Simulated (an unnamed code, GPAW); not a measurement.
# CdSe (10-10), 4 units in an electric field, part 2 of 3

Wanted: the out-of-plane polarisability of CdSe (10-10), 4 units.

GPAW 26.7.0 and the unnamed code; unnamed-code plane waves; layer without images along its normal, relaxation of atoms and in-plane cell; PAW set soft_1 (the session's first sound run).

So far. Step 2 (Relaxation): The relaxation lowered the energy of the cell by 1.07 eV.

**3. The slab's potential**

With the geometry fixed, the planar mean of the potential gives the vacuum level on each side.

This step: GPAW, PAW setups; slab in vacuum (GPAW 26.7.0).

The cell differs from the one that the last finished run ended in (c 48.626 → 27.227 Å).

The input, run.py:

```python
import json
import numpy as np
from ase import Atoms
from gpaw import GPAW, PW

slab = Atoms(
    ['Cd', 'Se', 'Cd', 'Se', 'Cd', 'Se', 'Cd', 'Se', 'Cd', 'Se', 'Cd', 'Se', 'Cd', 'Se', 'Cd', 'Se'],
    positions=[
        [0.00000, 0.38086, 7.88038],
        [0.00000, 2.77653, 7.00000],
        [2.16765, 3.45135, 8.37335],
        [2.16765, 6.20761, 8.58735],
        [2.16765, -0.05786, 11.14565],
        [2.16765, 2.62894, 10.97536],
        [0.00000, 3.50170, 12.27487],
        [-0.00000, 6.19135, 12.41206],
        [0.00000, -0.07714, 14.95227],
        [0.00000, 2.61252, 14.81507],
        [2.16765, 3.52098, 16.08148],
        [2.16765, 6.20778, 16.25177],
        [2.16765, -0.12748, 18.85379],
        [2.16765, 2.62878, 18.63978],
        [0.00000, 3.95970, 19.34676],
        [0.00000, 6.35536, 20.22713]],
    cell=[[4.3353, 0.0, 0.0], [0.0, 7.15768, 0.0], [0.0, 0.0, 27.2271]],
    pbc=[True, True, False])

slab.calc = GPAW(mode=PW(400), xc='PBE', kpts={'size': (7, 4, 1), 'gamma': True},
                 occupations={'name': 'fermi-dirac', 'width': 0.05}, nbands='160%',
                 convergence={'density': 1e-05}, maxiter=200,
                 poissonsolver={'dipolelayer': 'xy'},
                 symmetry={'tolerance': 1e-3}, txt='slab.txt')
result = {}
energy = slab.get_potential_energy()
fermi = slab.calc.get_fermi_level()
v = slab.calc.get_electrostatic_potential().mean((0, 1)) - fermi
n = slab.calc.get_pseudo_density().mean((0, 1))
L = slab.cell[2, 2]
z = np.arange(len(v)) * L / len(v)
low, high = slab.positions[:, 2].min(), slab.positions[:, 2].max()
below, above = np.interp([low - 4.8, high + 4.8], z, v)
slopes = [np.interp(x, z, np.gradient(v, z)) for x in (low - 4.8, high + 4.8)]
eps = np.array([[slab.calc.get_eigenvalues(k, s) for k in range(len(slab.calc.get_ibz_k_points()))]
                for s in range(slab.calc.get_number_of_spins())]) - fermi
top, bottom = eps[eps < 0].max(), eps[eps > 0].min()
dipole = slab.get_dipole_moment()[2]
print(f'energy {energy:.4f} eV, Fermi level {fermi:.4f} eV, dipole {dipole:.5f} e A')
print(f'potential 4.8 A off the faces, from the Fermi level: lower {below:.4f} eV, upper {above:.4f} eV')
print(f'slope of the potential there: lower {slopes[0]:.5f}, upper {slopes[1]:.5f} eV/A')
print(f'nearest levels on the mesh: {top:.4f} and {bottom:.4f} eV')
print('magnetic moment', round(slab.get_magnetic_moment(), 3))
result.update(energy=energy, fermi=fermi, dipole=dipole, below=below, above=above, slopes=slopes, edges=[top, bottom],
              z=z.tolist(), v=v.tolist(), n=n.tolist(), positions=slab.positions.tolist(),
              forces=slab.get_forces(apply_constraint=False).tolist(), moments=slab.get_magnetic_moments().tolist())
json.dump(result, open('result.json', 'w'))
```

Command:

```
$ OMP_NUM_THREADS=1 OPENBLAS_NUM_THREADS=1 python run.py
```

The log of the run:

```text
energy -43.6984 eV, Fermi level -0.2034 eV, dipole 0.00032 e A
potential 4.8 A off the faces, from the Fermi level: lower 5.1539 eV, upper 5.1538 eV
slope of the potential there: lower -0.00010, upper 0.00010 eV/A
nearest levels on the mesh: -0.4957 and 0.4781 eV
magnetic moment 0.0
```

This step gave:

```yaml
dipole_along_the_normal: 3.19e-4 e·Å
levels_nearest_the_fermi_level_on_the_mesh: -0.4957, 0.4781 eV from the Fermi level
upper_work_function: 5.154 eV
lower_work_function: 5.154 eV
upper_ionisation_energy: 5.649 eV
```

The electrostatic potential energy of an electron (without an applied field's), less the Fermi level, planar mean oscillates, so the rows of the table below give means over windows of 1.89 Å about each position, cut where the curve ends. Its maxima inside the range that stand out by 2 % of the span (Å: eV): 9.8: 3.08, 11.7: -4.80, 13.6: 3.14, 15.6: -4.80, 17.4: 3.08. Its minima: 8.4: -11.9, 11.0: -9.72, 12.3: -9.90, 14.9: -9.90, 16.2: -9.72, 18.8: -11.9.

The electrostatic potential energy of an electron (without an applied field's), less the Fermi level, planar mean by z; means over each step:

z (Å), electrostatic potential energy of an electron (without an applied field's), less the Fermi level, planar mean (eV) and a bar from the least value:
```
     0.94        5.2 ##############################
     2.83        5.2 ##############################
     4.73        5.1 ##############################
     6.62       -0.4 ################
     8.51       -6.6 
    10.40       -2.1 ############
    12.29       -5.4 ###
    14.18       -1.9 ############
    16.07       -5.6 ###
    17.96       -2.1 ############
    19.85       -5.4 ###
    21.74        4.5 ############################
    23.62        5.2 ##############################
    25.52        5.2 ##############################
```

The pseudo valence density, planar mean oscillates, so the rows of the table below give means over windows of 1 Å about each position, cut where the curve ends. Its maxima inside the range that stand out by 2 % of the span (Å: e/Å³): 6.7: 0.139, 8.2: 0.707, 11.2: 0.527, 12.1: 0.512, 15.1: 0.512, 16.0: 0.527, 19.0: 0.707, 20.5: 0.139. Its minima: 6.9: 0.120, 9.7: 0.0830, 11.7: 0.406, 13.6: 0.0815, 15.6: 0.406, 17.5: 0.0830, 20.3: 0.120.

Pseudo valence density, planar mean against z; means over each step:

| z (Å) | pseudo valence density, planar mean (e/Å³) |
| --- | --- |
| 3 | 1.4e-5 |
| 4 | 2.2e-4 |
| 5 | 0.00400 |
| 6 | 0.0546 |
| 7 | 0.196 |
| 8 | 0.609 |
| 9 | 0.270 |
| 10 | 0.121 |
| 11 | 0.398 |
| 12 | 0.452 |
| 13 | 0.206 |
| 14 | 0.149 |
| 15 | 0.431 |
| 16 | 0.437 |
| 17 | 0.159 |
| 18 | 0.189 |
| 19 | 0.600 |
| 20 | 0.276 |
| 21 | 0.0807 |
| 22 | 0.00765 |
| 23 | 4.2e-4 |
| 24 | 2.6e-5 |

The layer is gapped, so the Fermi level lies somewhere inside the gap, set by smearing and numerics, and these work functions are no property of the material; the band edges below the vacuum level are. The potential is flat to 9.7e-5 eV/Å where it is read, so the vacuum is wide enough. The geometry is the other program's minimum; here the largest force on a free atom is 0.030 eV/Å.

**4. In a field**

A uniform field along the normal polarises the slab; the atoms stay fixed, so this is the electronic response alone.

Edit run.py of step 3 so:

```diff
@@ -4,2 +4,3 @@
 from gpaw import GPAW, PW
+from gpaw.external import ConstantElectricField
 
@@ -31,2 +32,3 @@
                  poissonsolver={'dipolelayer': 'xy'},
+                 external=ConstantElectricField(-0.2, [0, 0, 1]),
                  symmetry={'tolerance': 1e-3}, txt='slab.txt')
```

The log of the run:

```text
energy -43.7434 eV, Fermi level -0.1662 eV, dipole -0.44960 e A
potential 4.8 A off the faces, from the Fermi level: lower 3.8078 eV, upper 6.4295 eV
slope of the potential there: lower -0.00007, upper 0.00014 eV/A
nearest levels on the mesh: -0.4333 and 0.4246 eV
magnetic moment 0.0
```

This step gave:

- dipole along the normal: -0.4496 e·Å
- levels nearest the Fermi level on the mesh: -0.4333, 0.4246 eV from the Fermi level
- potential below the slab, the applied field's own ramp left out: 3.808 eV from the Fermi level
- potential above the slab, the applied field's own ramp left out: 6.430 eV from the Fermi level

The electrostatic potential energy of an electron (without an applied field's), less the Fermi level, planar mean oscillates, so the rows of the table below give means over windows of 1.94 Å about each position, cut where the curve ends. Its maxima inside the range that stand out by 2 % of the span (Å: eV): 9.8: 2.39, 11.7: -5.17, 13.6: 3.10, 15.6: -4.50, 17.4: 3.70, 26.8: 6.43. Its minima: 8.4: -12.8, 11.0: -10.2, 12.3: -10.1, 14.9: -9.72, 16.2: -9.30, 18.8: -11.0.

Table of electrostatic potential energy of an electron (without an applied field's), less the Fermi level, planar mean by z; means over each step:

| z (Å) | electrostatic potential energy of an electron (without an applied field's), less the Fermi level, planar mean (eV) |
| --- | --- |
| 0.97 | 3.93 |
| 2.91 | 3.81 |
| 4.85 | 3.70 |
| 6.79 | -2.54 |
| 8.73 | -6.38 |
| 10.67 | -3.86 |
| 12.61 | -4.03 |
| 14.55 | -3.44 |
| 16.49 | -3.12 |
| 18.43 | -4.36 |
| 20.37 | -0.622 |
| 22.31 | 6.28 |
| 24.25 | 6.43 |
| 26.19 | 6.36 |

Force by atom:

| atom | x (eV/Å) | y (eV/Å) | z (eV/Å) | size |
| --- | --- | --- | --- | --- |
| Cd1 | 0.0000 | 0.0270 | -0.0272 | 0.0383 |
| Se2 | 0.0000 | -0.0130 | 0.0690 | 0.0702 |
| Cd3 | 0.0000 | -0.0044 | -0.0712 | 0.0713 |
| Se4 | 0.0000 | 0.0072 | 0.0552 | 0.0557 |
| Cd5 | 0.0000 | 0.0029 | -0.0592 | 0.0592 |
| Se6 | 0.0000 | 0.0032 | 0.0707 | 0.0708 |
| Cd7 | 0.0000 | -0.0033 | -0.0633 | 0.0634 |
| Se8 | 0.0000 | 0.0001 | 0.0582 | 0.0582 |
| Cd9 | 0.0000 | -0.0002 | -0.0606 | 0.0606 |
| Se10 | 0.0000 | 0.0002 | 0.0629 | 0.0629 |
| Cd11 | 0.0000 | -0.0019 | -0.0608 | 0.0609 |
| Se12 | 0.0000 | 0.0007 | 0.0592 | 0.0592 |
| Cd13 | 0.0000 | -0.0012 | -0.0647 | 0.0647 |
| Se14 | 0.0000 | 0.0119 | 0.0465 | 0.0480 |
| Cd15 | 0.0000 | -0.0155 | -0.0349 | 0.0382 |
| Se16 | 0.0000 | -0.0137 | 0.0205 | 0.0247 |

The dipole is now -0.450 e Å, against 3.2e-4 in the run without a field.

**5. Field on**

Edit run.py of step 4 so:

```diff
@@ -32,3 +32,3 @@
                  poissonsolver={'dipolelayer': 'xy'},
-                 external=ConstantElectricField(-0.2, [0, 0, 1]),
+                 external=ConstantElectricField(-0.1, [0, 0, 1]),
                  symmetry={'tolerance': 1e-3}, txt='slab.txt')
```

The log of the run:

```text
energy -43.7096 eV, Fermi level -0.1905 eV, dipole -0.22468 e A
potential 4.8 A off the faces, from the Fermi level: lower 4.4864 eV, upper 5.7966 eV
slope of the potential there: lower -0.00008, upper 0.00012 eV/A
nearest levels on the mesh: -0.4723 and 0.4611 eV
magnetic moment 0.0
```

This step gave:

```
dipole along the normal                                         : -0.2247 e·Å
levels nearest the Fermi level on the mesh                      : -0.4723, 0.4611 eV from the Fermi level
potential below the slab, the applied field's own ramp left out : 4.486 eV from the Fermi level
potential above the slab, the applied field's own ramp left out : 5.797 eV from the Fermi level
```

The electrostatic potential energy of an electron (without an applied field's), less the Fermi level, planar mean oscillates, so the rows of the table below give means over windows of 1.89 Å about each position, cut where the curve ends. Its maxima inside the range that stand out by 2 % of the span (Å: eV): 9.8: 2.74, 11.7: -4.98, 13.6: 3.13, 15.6: -4.64, 17.4: 3.39, 26.7: 5.80. Its minima: 8.4: -12.3, 11.0: -9.97, 12.3: -10.0, 14.9: -9.80, 16.2: -9.51, 18.8: -11.4.

The electrostatic potential energy of an electron (without an applied field's), less the Fermi level, planar mean by z; means over each step:

| z (Å) | electrostatic potential energy of an electron (without an applied field's), less the Fermi level, planar mean (eV) |
| --- | --- |
| 0.94 | 4.55 |
| 2.83 | 4.49 |
| 4.73 | 4.41 |
| 6.62 | -0.965 |
| 8.51 | -7.09 |
| 10.40 | -2.39 |
| 12.29 | -5.50 |
| 14.18 | -1.83 |
| 16.07 | -5.38 |
| 17.96 | -1.70 |
| 19.85 | -4.84 |
| 21.74 | 5.11 |
| 23.62 | 5.79 |
| 25.52 | 5.80 |

The dipole is now -0.225 e Å, against 3.2e-4 in the run without a field.

**6. Field on**

Edit run.py of step 5 so:

```diff
@@ -32,3 +32,3 @@
                  poissonsolver={'dipolelayer': 'xy'},
-                 external=ConstantElectricField(-0.1, [0, 0, 1]),
+                 external=ConstantElectricField(-0.05, [0, 0, 1]),
                  symmetry={'tolerance': 1e-3}, txt='slab.txt')
```

The log of the run:

```text
energy -43.7012 eV, Fermi level -0.1998 eV, dipole -0.11238 e A
potential 4.8 A off the faces, from the Fermi level: lower 4.8227 eV, upper 5.4780 eV
slope of the potential there: lower -0.00009, upper 0.00011 eV/A
nearest levels on the mesh: -0.4883 and 0.4734 eV
magnetic moment 0.0
```

The electrostatic potential energy of an electron (without an applied field's), less the Fermi level, planar mean oscillates, so the rows of the table below give means over windows of 1.89 Å about each position, cut where the curve ends. Its maxima inside the range that stand out by 2 % of the span (Å: eV): 9.8: 2.92, 11.7: -4.89, 13.6: 3.14, 15.6: -4.72, 17.4: 3.24. Its minima: 8.4: -12.1, 11.0: -9.84, 12.3: -9.95, 14.9: -9.85, 16.2: -9.61, 18.8: -11.7.

Table of electrostatic potential energy of an electron (without an applied field's), less the Fermi level, planar mean by z; means over each step:

z (Å), electrostatic potential energy of an electron (without an applied field's), less the Fermi level, planar mean (eV) and a bar from the least value:
```
     0.94        4.9 ############################
     2.83        4.8 ############################
     4.73        4.7 ############################
     6.62       -0.7 ###############
     8.51       -6.9 
    10.40       -2.2 ###########
    12.29       -5.4 ###
    14.18       -1.8 ############
    16.07       -5.5 ###
    17.96       -1.9 ############
    19.85       -5.1 ####
    21.74        4.8 ############################
    23.62        5.5 ##############################
    25.52        5.5 ##############################
```

**7. In a field**

Edit run.py of step 6 so:

```diff
@@ -32,3 +32,3 @@
                  poissonsolver={'dipolelayer': 'xy'},
-                 external=ConstantElectricField(-0.05, [0, 0, 1]),
+                 external=ConstantElectricField(0.05, [0, 0, 1]),
                  symmetry={'tolerance': 1e-3}, txt='slab.txt')
```

The log of the run:

```text
energy -43.7012 eV, Fermi level -0.1998 eV, dipole 0.11239 e A
potential 4.8 A off the faces, from the Fermi level: lower 5.4781 eV, upper 4.8227 eV
slope of the potential there: lower -0.00011, upper 0.00009 eV/A
nearest levels on the mesh: -0.4883 and 0.4734 eV
magnetic moment 0.0
```

The electrostatic potential energy of an electron (without an applied field's), less the Fermi level, planar mean oscillates, so the rows of the table below give means over windows of 1.89 Å about each position, cut where the curve ends. Its maxima inside the range that stand out by 2 % of the span (Å: eV): 9.8: 3.24, 11.7: -4.72, 13.6: 3.14, 15.6: -4.89, 17.4: 2.92. Its minima: 8.4: -11.7, 11.0: -9.61, 12.3: -9.85, 14.9: -9.95, 16.2: -9.84, 18.8: -12.1.

Electrostatic potential energy of an electron (without an applied field's), less the Fermi level, planar mean against z; means over each step:

| z (Å) | electrostatic potential energy of an electron (without an applied field's), less the Fermi level, planar mean (eV) |
| --- | --- |
| 0.94 | 5.45 |
| 2.83 | 5.48 |
| 4.73 | 5.40 |
| 6.62 | -0.0641 |
| 8.51 | -6.43 |
| 10.40 | -1.96 |
| 12.29 | -5.32 |
| 14.18 | -1.89 |
| 16.07 | -5.69 |
| 17.96 | -2.25 |
| 19.85 | -5.63 |
| 21.74 | 4.16 |
| 23.62 | 4.82 |
| 25.52 | 4.82 |

**8. In a field**

Edit run.py of step 7 so:

```diff
@@ -32,3 +32,3 @@
                  poissonsolver={'dipolelayer': 'xy'},
-                 external=ConstantElectricField(0.05, [0, 0, 1]),
+                 external=ConstantElectricField(0.1, [0, 0, 1]),
                  symmetry={'tolerance': 1e-3}, txt='slab.txt')
```

The log of the run:

```text
energy -43.7096 eV, Fermi level -0.1905 eV, dipole 0.22470 e A
potential 4.8 A off the faces, from the Fermi level: lower 5.7966 eV, upper 4.4863 eV
slope of the potential there: lower -0.00012, upper 0.00008 eV/A
nearest levels on the mesh: -0.4724 and 0.4611 eV
magnetic moment 0.0
```

The electrostatic potential energy of an electron (without an applied field's), less the Fermi level, planar mean oscillates, so the rows of the table below give means over windows of 1.94 Å about each position, cut where the curve ends. Its maxima inside the range that stand out by 2 % of the span (Å: eV): 1.1: 5.80, 9.8: 3.39, 11.7: -4.64, 13.6: 3.13, 15.6: -4.98, 17.4: 2.74. Its minima: 8.4: -11.4, 11.0: -9.51, 12.3: -9.80, 14.9: -10.0, 16.2: -9.97, 18.8: -12.3.

Electrostatic potential energy of an electron (without an applied field's), less the Fermi level, planar mean against z; means over each step:

| z (Å) | electrostatic potential energy of an electron (without an applied field's), less the Fermi level, planar mean (eV) |
| --- | --- |
| 0.97 | 5.73 |
| 2.91 | 5.80 |
| 4.85 | 5.68 |
| 6.79 | -0.763 |
| 8.73 | -5.10 |
| 10.67 | -3.06 |
| 12.61 | -3.76 |
| 14.55 | -3.64 |
| 16.49 | -3.85 |
| 18.43 | -5.57 |
| 20.37 | -2.33 |
| 22.31 | 4.35 |
| 24.25 | 4.49 |
| 26.19 | 4.52 |

The dipole is now 0.225 e Å, against 3.2e-4 in the run without a field.

**9. Field on**

Edit run.py of step 8 so:

```diff
@@ -32,3 +32,3 @@
                  poissonsolver={'dipolelayer': 'xy'},
-                 external=ConstantElectricField(0.1, [0, 0, 1]),
+                 external=ConstantElectricField(0.2, [0, 0, 1]),
                  symmetry={'tolerance': 1e-3}, txt='slab.txt')
```

The log of the run:

```text
energy -43.7434 eV, Fermi level -0.1662 eV, dipole 0.44961 e A
potential 4.8 A off the faces, from the Fermi level: lower 6.4296 eV, upper 3.8077 eV
slope of the potential there: lower -0.00014, upper 0.00007 eV/A
nearest levels on the mesh: -0.4333 and 0.4246 eV
magnetic moment 0.0
```

The electrostatic potential energy of an electron (without an applied field's), less the Fermi level, planar mean oscillates, so the rows of the table below give means over windows of 1.94 Å about each position, cut where the curve ends. Its maxima inside the range that stand out by 2 % of the span (Å: eV): 0.8: 6.43, 9.8: 3.70, 11.7: -4.50, 13.6: 3.10, 15.6: -5.17, 17.4: 2.39. Its minima: 8.4: -11.0, 11.0: -9.30, 12.3: -9.72, 14.9: -10.1, 16.2: -10.2, 18.8: -12.8.

Electrostatic potential energy of an electron (without an applied field's), less the Fermi level, planar mean against z; means over each step:

| z (Å) | electrostatic potential energy of an electron (without an applied field's), less the Fermi level, planar mean (eV) |
| --- | --- |
| 0.97 | 6.30 |
| 2.91 | 6.43 |
| 4.85 | 6.31 |
| 6.79 | -0.205 |
| 8.73 | -4.71 |
| 10.67 | -2.83 |
| 12.61 | -3.70 |
| 14.55 | -3.75 |
| 16.49 | -4.12 |
| 18.43 | -6.01 |
| 20.37 | -2.94 |
| 22.31 | 3.68 |
| 24.25 | 3.81 |
| 26.19 | 3.87 |

The dipole is now 0.450 e Å, against 3.2e-4 in the run without a field.

**10. In a field**

Edit run.py of step 9 so:

```diff
@@ -32,3 +32,3 @@
                  poissonsolver={'dipolelayer': 'xy'},
-                 external=ConstantElectricField(0.2, [0, 0, 1]),
+                 external=ConstantElectricField(0.3, [0, 0, 1]),
                  symmetry={'tolerance': 1e-3}, txt='slab.txt')
```

The log of the run:

```text
energy -43.7996 eV, Fermi level -0.1418 eV, dipole 0.67480 e A
potential 4.8 A off the faces, from the Fermi level: lower 7.0644 eV, upper 3.1295 eV
slope of the potential there: lower -0.00019, upper 0.00006 eV/A
nearest levels on the mesh: -0.3887 and 0.3805 eV
magnetic moment 0.0
```

(Part 2 of 3 ends here.)

[Logs are printed without paths, hosts, clocks, repeated set-up lines and the standing remarks that a program may print on its own settings, such as how far it seeks lower states.]

[Hosts, paths, dates, database ids (printed as entryN), source tags and the programs' standing remarks are cut or masked in the printed files.]
